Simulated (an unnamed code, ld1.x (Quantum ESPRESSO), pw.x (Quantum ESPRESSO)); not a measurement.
Eu (Z = 63): does the PAW potential hold in the solid?

| Property | Result |
| --- | --- |
| Element | europium |
| Generator | ld1.x (Quantum ESPRESSO) 7.5 |
| Type | PAW |
| Functional | PBE |
| Relativity | scalar-relativistic |
| Frozen core | [Kr] 4d10 |
| Valence charge | 17 |
| Reference configuration | 4f7 5s2 5p6 5d0 6s1.5 6p0 (charge +0.5) |
| Partial waves | 5s (bound): rcut 1.75, rcutus 2.00 bohr; 6s (bound): rcut 1.75, rcutus 2.00 bohr; 5p (bound): rcut 2.15, rcutus 2.60 bohr; 6p (bound, empty): rcut 2.15, rcutus 2.60 bohr; 5d (bound, empty): rcut 1.70, rcutus 2.25 bohr; 5d channel at 2 Ry: rcut 1.70, rcutus 2.25 bohr; 4f (bound): rcut 1.35, rcutus 1.70 bohr; 4f channel at 4 Ry: rcut 1.35, rcutus 1.70 bohr |
| Local potential | all-electron potential smoothed inside 1.95 bohr (lloc = -1) |
| Core correction | Bessel-smoothed model core, default radius (core density twice the valence density) |
| Augmentation charge | PSQ, radius 1.05 bohr |

Atomic tests: configuration tests: 1 of 7 tests not solved or not reliable; lowest eigenvalue of the overlap operator: -0.14 (p channel); it is negative, so in a basis up to 400 Ry S is not positive definite; density cutoff estimated by the generator: 487 Ry.

Crystal test: bcc Eu in pw.x 7.5, no spin, 12³ k-points, Fermi–Dirac smearing 0.01 Ry, cutoffs 100/800 Ry. The lattice is a test structure that the element need not adopt, and mesh and smearing are coarse. Spin polarisation and strong correlation are left out, which matters for this element.

pw.x input:

```
&control
  calculation='scf', prefix='x', pseudo_dir='./', outdir='./tmp', tstress=.true., disk_io='low'
/
&system
  ibrav=0, nat=1, ntyp=1, ecutwfc=100, ecutrho=800, nbnd=17,
  occupations='smearing', smearing='fd', degauss=0.01
/
&electrons
  conv_thr=1e-09, mixing_beta=0.4, electron_maxstep=70
/
ATOMIC_SPECIES
Eu 1.0 Eu.UPF
CELL_PARAMETERS angstrom
  -1.98047671 1.98047671 1.98047671
  1.98047671 -1.98047671 1.98047671
  1.98047671 1.98047671 -1.98047671
ATOMIC_POSITIONS crystal
Eu 0.0000 0.0000 0.0000
K_POINTS automatic
12 12 12 0 0 0
```

```bash
pw.x < Eu.scf.in > Eu.scf.out
```

Problem. How does the run end?

Solution. Failed (cdiaghg: S matrix not positive definite). The atomic test gives a lowest overlap eigenvalue of -0.14 in the p channel. The ghost test of this file was not conclusive. Its overlap operator is not positive definite. Atomic configuration tests: 1 of 7 tests not solved or not reliable. The log shows:

```
Message from routine setup:
     using ibrav=0 with symmetry is DISCOURAGED, use correct ibrav instead
     lattice parameter (alat)  =       6.4823  a.u.
     unit-cell volume          =     209.6843 (a.u.)^3
     number of electrons       =        17.00
     number of Kohn-Sham states=           17
     kinetic-energy cutoff     =     100.0000  Ry
     charge density cutoff     =     800.0000  Ry
     scf convergence threshold =      1.0E-09
     Exchange-correlation= SLA  PW   PBX  PBC
     number of k points=    72  Fermi-Dirac smearing, width (Ry)=  0.0100
     iteration #  1     ecut=   100.00 Ry     beta= 0.40
     total energy              =    -630.38061937 Ry
     estimated scf accuracy    <      23.48302531 Ry
     iteration #  2     ecut=   100.00 Ry     beta= 0.40
     Error in routine cdiaghg (65):
     S matrix not positive definite
```
